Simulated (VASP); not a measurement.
# BaO in VASP: work function with PBE

Aim: the work function of BaO with PBE.

Program: VASP 6.6.1. These are calculated values, not measurements. Logs are shortened: lines on timing, memory, paths and dates and some standing lists are left out, and cuts for length are marked.

## (1) The structure

The cell holds a slab with vacuum, 8 atoms: a = 3.968 Å, b = 3.968 Å, c = 22.418 Å, α = 90.00°, β = 90.00°, γ = 90.00°.

The cell was built by a generator and needn't be a form met in nature.

## (2) Work function, PBE

File INCAR:

```
SYSTEM = BaO
ALGO     = Normal         ! electronic algorithm
DIPOL    = 0.5 0.5 0.500
EDIFF    = 1E-6           ! SCF threshold, eV
ENCUT    = 700            ! plane-wave cutoff, eV
GGA      = PE             ! functional
IDIPOL   = 3            
ISIF     = 2              ! what is computed and relaxed
ISMEAR   = 0              ! smearing method
KPAR     = 2            
LASPH    = .True.         ! aspherical terms in the spheres
LCHARG   = .True.         ! write CHGCAR
LDIPOL   = .True.       
LREAL    = .False.        ! projectors in reciprocal space
LVACPOTAV= .True.       
LVHAR    = .True.       
LWAVE    = .False.        ! write WAVECAR
NELM     = 100            ! most SCF steps
PREC     = Accurate       ! precision mode
SIGMA    = 0.03           ! smearing width, eV
```

File KPOINTS:

```
k-points
0
Gamma
  7 7 1
  0 0 0
```

File POSCAR:

```
BaO                                     
1.0
    3.9682690800      0.0000000000      0.0000000000
    0.0000000000      3.9682690800      0.0000000000
    0.0000000000      0.0000000000     22.4179700000
  Ba              O             
     4     4
Direct
     1.0000000000000000    0.0000000000000000    0.3129855737892608
     0.5000000000000000    0.5000000000000000    0.4360392499545887
     0.0000000000000000    1.0000000000000000    0.5639607500454112
     0.5000000000000000    0.5000000000000000    0.6870144262107394
     0.5000000000000000    0.5000000000000000    0.3199220299464802
     0.0000000000000000    0.0000000000000000    0.4306433298596642
     0.5000000000000000    0.5000000000000000    0.5693566701403360
     0.0000000000000000    0.0000000000000000    0.6800779700535198
```

Potentials or basis: VASP PAW PBE potentials, release 64 (Ba_sv, O).

The run is started by

```bash
cat potpaw_PBE.64/Ba_sv/POTCAR potpaw_PBE.64/O/POTCAR > POTCAR
mpirun -np 2 vasp_std > vasp.out
```

OUTCAR:

```text
SYSTEM = BaO
   EDIFF = 1E-6
   ENCUT = 700
   GGA = PE
   ISIF = 2
   ISMEAR = 0
   LASPH = .True.
   LREAL = .False.
   NELM = 100
   PREC = Accurate

 ion  position               nearest neighbor table
   1  0.000  0.000  0.313-   6 2.64   5 2.81   5 2.81   5 2.81   5 2.81   2 3.93   2 3.93   2 3.93
                             2 3.93
   2  0.500  0.500  0.436-   5 2.60   6 2.81   6 2.81   6 2.81   6 2.81   7 2.99   1 3.93   1 3.93
                             1 3.93   1 3.93   3 4.01   3 4.01   3 4.01   3 4.01
   3  0.000  0.000  0.564-   8 2.60   7 2.81   7 2.81   7 2.81   7 2.81   6 2.99   4 3.93   4 3.93
                             4 3.93   4 3.93   2 4.01   2 4.01   2 4.01   2 4.01
   4  0.500  0.500  0.687-   7 2.64   8 2.81   8 2.81   8 2.81   8 2.81   3 3.93   3 3.93   3 3.93
                             3 3.93
   5  0.500  0.500  0.320-   2 2.60   1 2.81   1 2.81   1 2.81   1 2.81
   6  0.000  0.000  0.431-   1 2.64   2 2.81   2 2.81   2 2.81   2 2.81   3 2.99
   7  0.500  0.500  0.569-   4 2.64   3 2.81   3 2.81   3 2.81   3 2.81   2 2.99
   8  0.000  0.000  0.680-   3 2.60   4 2.81   4 2.81   4 2.81   4 2.81

  LATTYP: Found a simple tetragonal cell.
 ALAT       =     3.9682690800
 C/A-ratio  =     5.6493069265

  Lattice vectors:

 A1 = (   3.9682690800,   0.0000000000,   0.0000000000)
 A2 = (   0.0000000000,   3.9682690800,   0.0000000000)
 A3 = (   0.0000000000,   0.0000000000,  22.4179700000)

Analysis of symmetry for initial positions (statically):
=====================================================================
 Subroutine PRICEL returns:
 Original cell was already a primitive cell.

 Routine SETGRP: Setting up the symmetry group for a
 simple tetragonal supercell.

 Subroutine GETGRP returns: Found 16 space group operations
 (whereof  8 operations were pure point group operations)
 out of a pool of 16 trial point group operations.

The static configuration has the point symmetry C_4v.
 The point group associated with its full space group is D_4h.

Analysis of symmetry for dynamics (positions and initial velocities):
=====================================================================
 Subroutine PRICEL returns:
 Original cell was already a primitive cell.

 Routine SETGRP: Setting up the symmetry group for a
 simple tetragonal supercell.

 Subroutine GETGRP returns: Found 16 space group operations
 (whereof  8 operations were pure point group operations)
 out of a pool of 16 trial point group operations.

The dynamic configuration has the point symmetry C_4v.
 The point group associated with its full space group is D_4h.

 Subroutine INISYM returns: Found 16 space group operations
 (whereof  8 operations are pure point group operations),
 and found     1 'primitive' translations

----------------------------------------------------------------------------------------

                                     Primitive cell

  volume of cell :     353.0193

  direct lattice vectors                    reciprocal lattice vectors
     3.968269080  0.000000000  0.000000000     0.251999040  0.000000000  0.000000000
     0.000000000  3.968269080  0.000000000     0.000000000  0.251999040  0.000000000
     0.000000000  0.000000000 22.417970000     0.000000000  0.000000000  0.044607072

  length of vectors
     3.968269080  3.968269080 22.417970000     0.251999040  0.251999040  0.044607072

  position of ions in fractional coordinates (direct lattice)
     0.000000000  0.000000000  0.312985574
     0.500000000  0.500000000  0.436039250
     0.000000000  0.000000000  0.563960750
     0.500000000  0.500000000  0.687014426
     0.500000000  0.500000000  0.319922030
     0.000000000  0.000000000  0.430643330
     0.500000000  0.500000000  0.569356670
     0.000000000  0.000000000  0.680077970

  ion indices of the primitive-cell ions
   primitive index   ion index
                 1           1
                 2           2
                 3           3
                 4           4
                 5           5
                 6           6
                 7           7
                 8           8

----------------------------------------------------------------------------------------

 KPOINTS: k-points

Automatic generation of k-mesh.
 Grid dimensions read from file:
 generate k-points for:    7    7    1

 Generating k-lattice:

  Cartesian coordinates                     Fractional coordinates (reciprocal lattice)
     0.035999863  0.000000000  0.000000000     0.142857143  0.000000000  0.000000000
     0.000000000  0.035999863  0.000000000     0.000000000  0.142857143  0.000000000
     0.000000000  0.000000000  0.044607072     0.000000000  0.000000000  1.000000000

  Length of vectors
     0.035999863  0.035999863  0.044607072

  Shift w.r.t. Gamma in fractional coordinates (k-lattice)
     0.000000000  0.000000000  0.000000000

 Subroutine IBZKPT returns following result:
 ===========================================

 Found     10 irreducible k-points:

 Following reciprocal coordinates:
            Coordinates               Weight
  0.000000  0.000000  0.000000      1.000000
  0.142857  0.000000  0.000000      4.000000
  0.285714  0.000000  0.000000      4.000000
  0.428571  0.000000  0.000000      4.000000
  0.142857  0.142857  0.000000      4.000000
  0.285714  0.142857  0.000000      8.000000
  0.428571  0.142857  0.000000      8.000000
  0.285714  0.285714  0.000000      4.000000
  0.428571  0.285714  0.000000      8.000000
  0.428571  0.428571  0.000000      4.000000
   k-points           NKPTS =     10   k-points in BZ     NKDIM =     10   number of bands    NBANDS=     38
   number of dos      NEDOS =    301   number of ions     NIONS =      8
   total plane-waves  NPLWV = 254016
   dimension x,y,z NGX =    36 NGY =   36 NGZ =  196
   dimension x,y,z NGXF=    72 NGYF=   72 NGZF=  392
   ions per type =               4   4
   NGX,Y,Z   is equivalent  to a cutoff of  15.08, 15.08, 14.53 a.u.
   NGXF,Y,Z  is equivalent  to a cutoff of  30.16, 30.16, 29.07 a.u.
 SYSTEM =  BaO
   PREC   = accura    normal or accurate (medium, high low for compatibility)
   ISTART =      0    job   : 0-new  1-cont  2-samecut
   ICHARG =      2    charge: 1-file 2-atom 10-const
   ISPIN  =      1    spin polarized calculation?
   LNONCOLLINEAR =      F non collinear calculations
   LSORBIT =      F    spin-orbit coupling
   LASPH  =      T    aspherical Exc in radial PAW
   ENCUT  =  700.0 eV  51.45 Ry    7.17 a.u.   8.56  8.56 48.36*2*pi/ulx,y,z
   NELM   =    100;   NELMIN=  2; NELMDL= -5     # of ELM steps
   EDIFF  = 0.1E-05   stopping-criterion for ELM
   LREAL  =      F    real-space projection
   EDIFFG = 0.1E-04   stopping-criterion for IOM
   NSW    =      0    number of steps for IOM
   IBRION =     -1    ionic relax: 0-MD 1-quasi-New 2-CG
   NFREE  =      0    steps in history (QN), initial steepest desc. (CG)
   ISIF   =      2    stress and relaxation
   ISYM   =      2    0-nonsym 1-usesym 2-fastsym
   POTIM  = 0.5000    time-step for ionic-motion
   TEBEG  =    0.0;   TEEND  =   0.0 temperature during run
   PSTRESS=    0.0 pullay stress
   NELECT =      64.0000    total number of electrons
   NUPDOWN=      -1.0000    fix difference up-down
   EMIN   =  10.00;   EMAX   =-10.00  energy-range for DOS
   EFERMI =   0.00;   METHOD = LEGACY
   ISMEAR =     0;   SIGMA  =   0.03  broadening in eV -4-tet -1-fermi 0-gaus
   EFERMI_NEDOS =   21; number of points for ismear=-14 and -15
   IALGO  =     38    algorithm
   IMIX   =      4    mixing-type and parameters
     AMIX     =   0.40;   BMIX     =  1.00
     AMIX_MAG =   1.60;   BMIX_MAG =  1.00
  volume/ion in A,a.u.               =      44.13       297.79
  Fermi-wavevector in a.u.,A,eV,Ry     =   0.926550  1.750925 11.680521  0.858494
  Thomas-Fermi vector in A             =   2.052524
   LORBIT       =      0    0 simple, 1 ext, 2 COOP (PROOUT), +10 PAW based schemes
   GGA     = PE    functional components
   LHFCALC =     F    Hartree Fock is set to
   AEXX    =    0.0000 exact exchange contribution
   IVDW    =     0    specifies the selected vdW correction
   LEPSILON=     F    determine dielectric tensor
   LRPA    =     F    only Hartree local field effects (RPA)
 non-spin polarized calculation
 Gauss-broadening in eV      SIGMA  =   0.03
  energy-cutoff  :      700.00
  volume of cell :      353.02
 maximum number of plane-waves:     14903
 NGX is ok and might be reduce to    36
   NGX = 17   NGY = 17   NGZ = 97

 number of electron      64.0000004 magnetization

 dipolmoment           0.000000      0.000000     -0.000000 electrons x Angstroem

 Free energy of the ion-electron system (eV)
  ---------------------------------------------------
  ext. energy  EPLUGINS =         0.00000000
  ---------------------------------------------------
  free energy    TOTEN  =       -46.65515434 eV

  energy without entropy =      -46.65515434  energy(sigma->0) =      -46.65515434

 E-fermi :  -0.5610     XC(G=0):  -5.3075

 val. band max:       -0.7647825449   @ k =   0.4286   0.4286   0.0000
 cond. band min:       1.2972220487   @ k =   0.0000   0.0000   0.0000
 fundamental gap:      2.0620045936
 Fermi energy:        -0.5609797104

 k-point     1 :       0.0000    0.0000    0.0000
  band No.  band energies     occupation
      1     -26.8007      2.00000
      2     -26.7938      2.00000
      3     -26.5130      2.00000
      4     -26.4009      2.00000
      5     -15.9580      2.00000
      6     -15.8936      2.00000
[... 30 lines left out ...]
     37       2.6335      0.00000
     38       2.8404      0.00000

 k-point     2 :       0.1429    0.0000    0.0000
  band No.  band energies     occupation
      1     -26.7832      2.00000
      2     -26.7778      2.00000
      3     -26.4973      2.00000
      4     -26.3950      2.00000
      5     -16.0240      2.00000
      6     -15.9666      2.00000
[... 320 lines left out ...]
 k-point    10 :       0.4286    0.4286    0.0000
  band No.  band energies     occupation
      1     -26.6527      2.00000
      2     -26.6527      2.00000
      3     -26.3463      2.00000
      4     -26.3402      2.00000
      5     -16.0162      2.00000
      6     -16.0141      2.00000
[... 30 lines left out ...]
     37       3.9396      0.00000
     38       4.1192      0.00000

------------------------ aborting loop because EDIFF is reached ----------------------------------------

  FORCE on cell =-STRESS in cart. coord.  units (eV):
  Direction    XX          YY          ZZ          XY          YZ          ZX
  --------------------------------------------------------------------------------------
  -------------------------------------------------------------------------------------
  Total       -2.5393598     -2.5393598     -0.2999901      0.0000000      0.0000000      0.0000000
  in kB      -11.5248771    -11.5248771     -1.3615044      0.0000000      0.0000000      0.0000000
  external PRESSURE =      -8.1370862 kB  Pullay stress =       0.0000000 kB

 VOLUME and BASIS-vectors are now :
 -----------------------------------------------------------------------------
  energy-cutoff  :      700.00
  volume of cell :      353.02
      direct lattice vectors                 reciprocal lattice vectors
     3.968269080  0.000000000  0.000000000     0.251999040  0.000000000  0.000000000
     0.000000000  3.968269080  0.000000000     0.000000000  0.251999040  0.000000000
     0.000000000  0.000000000 22.417970000     0.000000000  0.000000000  0.044607072

 POSITION                                       TOTAL-FORCE (eV/Angst)
 -----------------------------------------------------------------------------------
      0.00000      0.00000      7.01650         0.000000     -0.000000      0.005558
      1.98413      1.98413      9.77511         0.000000      0.000000      0.002617
      0.00000      0.00000     12.64286         0.000000     -0.000000     -0.002617
      1.98413      1.98413     15.40147         0.000000      0.000000     -0.005558
      1.98413      1.98413      7.17200         0.000000      0.000000      0.008957
      0.00000      0.00000      9.65415         0.000000      0.000000      0.001846
      1.98413      1.98413     12.76382        -0.000000      0.000000     -0.001846
      0.00000      0.00000     15.24597         0.000000     -0.000000     -0.008957
 -----------------------------------------------------------------------------------
    total drift:                                0.000000      0.000000      0.000000

  FREE ENERGIE OF THE ION-ELECTRON SYSTEM (eV)
  ---------------------------------------------------
  free  energy   TOTEN  =       -46.6551543414 eV

  energy  without entropy=      -46.6551543414  energy(sigma->0) =      -46.65515434

 vacuum level on the upper side and lower side of the slab         2.338         2.338
```

Run time: 1.9 min. Hardware: 2 MPI ranks of Intel Xeon 6975P-C (Granite Rapids), shared host; peak memory 0.6 GiB.

Results:

```yaml
Free_energy: -46.6552 eV
Largest_force: 0.009 eV/Å
Band_gap_on_the_k_mesh: 2.06 eV, indirect (least direct gap 2.12 eV)
Ionisation_potential_of_the_upper_face: 3.10 eV
```

Forces on the atoms (eV/Å):
```
Ba   0.000  0.000  0.006
Ba   0.000  0.000  0.003
Ba   0.000  0.000 -0.003
Ba   0.000  0.000 -0.006
O    0.000  0.000  0.009
O    0.000  0.000  0.002
O    0.000  0.000 -0.002
O    0.000  0.000 -0.009
```

Caveat: spin-orbit coupling is left out, which moves the levels of the heavy elements. PBE gaps usually lie below the measured ones, often by a third to a half.
